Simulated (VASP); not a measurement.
Set up this calculation in VASP 6.6.1, as the native input.

| Item | Value |
| --- | --- |
| Task | work function |
| Functional | PBE |
| Potentials or basis | VASP PAW PBE potentials, release 64 (Ca_sv, O) |
| Cutoff | 520 eV |
| k mesh | 8 × 5 × 1 |
| Occupations | gaussian, width 0.03 eV |
| Spin | no spin polarisation |
| Dipole correction | yes |
| Further INCAR settings | ALGO = Fast; EDIFF = 1e-06 |

The structure of CaO lies in POSCAR:

```
CaO                                     
1.0
    3.4209260200      0.0000000000      0.0000000000
    0.0000000000      4.8379200000      0.0000000000
    0.0000000000      0.0000000000     31.1046787000
  Ca              O             
    11    11
Direct
     0.0000000000000000    0.0000000000000000    0.2279952683878062
     0.5000000000000000    0.5000000000000000    0.2770879409406289
     1.0000000000000000    0.0000000000000000    0.3353659805544940
     0.5000000000000000    0.5000000000000000    0.3893535424677200
     0.0000000000000000    0.0000000000000000    0.4449584999851328
     0.5000000000000000    0.5000000000000000    0.4999983700000001
     0.0000000000000000    0.0000000000000000    0.5550382400148675
     0.5000000000000000    0.5000000000000000    0.6106464575322796
     0.0000000000000000    0.0000000000000000    0.6646340194455057
     0.5000000000000000    0.5000000000000000    0.7229120590593713
     0.0000000000000000    0.0000000000000000    0.7720047316121940
     0.0000000000000000    0.5000000000000000    0.2289483610874342
     0.5000000000000000    0.0000000000000000    0.2764929149149853
     0.0000000000000000    0.5000000000000000    0.3358945679317214
     0.5000000000000000    1.0000000000000000    0.3890159180349078
     0.0000000000000000    0.5000000000000000    0.4451285708107788
     0.5000000000000000    0.0000000000000000    0.4999983700000001
     1.0000000000000000    0.5000000000000000    0.5548681691892214
     0.5000000000000000    1.0000000000000000    0.6109840819650920
     1.0000000000000000    0.5000000000000000    0.6641054320682785
     0.5000000000000000    1.0000000000000000    0.7235070850850146
     1.0000000000000000    0.5000000000000000    0.7710516389125656
```

The cell was built by a generator and needn't be a form met in nature.

One way to write it, as run:

INCAR

```
PREC = Accurate
ENCUT = 520
EDIFF = 1E-6
ISMEAR = 0
SIGMA = 0.03
LREAL = F
LASPH = T
NELM = 100
ALGO = Fast
ISIF = 2
LWAVE = F
LCHARG = T
LDIPOL = T
IDIPOL = 3
DIPOL = 0.5 0.5 0.500
GGA = PE
LVHAR = T
LVACPOTAV = T
KPAR = 8
```

KPOINTS

```
regular mesh
0
Gamma
  8 5 1
```

Potentials or basis: VASP PAW PBE potentials, release 64 (Ca_sv, O).

Command:

```bash
$ cat potpaw_PBE.64/Ca_sv/POTCAR potpaw_PBE.64/O/POTCAR > POTCAR
$ mpirun -np 8 vasp_std > vasp.out
```

Results of the run:

The largest force is 0.012 eV/Å and the band gap on the k mesh is 2.21 eV, direct. The ionisation potential of the upper face is 3.65 eV.

Wall time 5.3 min on 8 MPI ranks on Intel(R) Xeon(R) 6975P-C (Granite Rapids), with other jobs on the host, peak memory 0.89 GiB a rank.
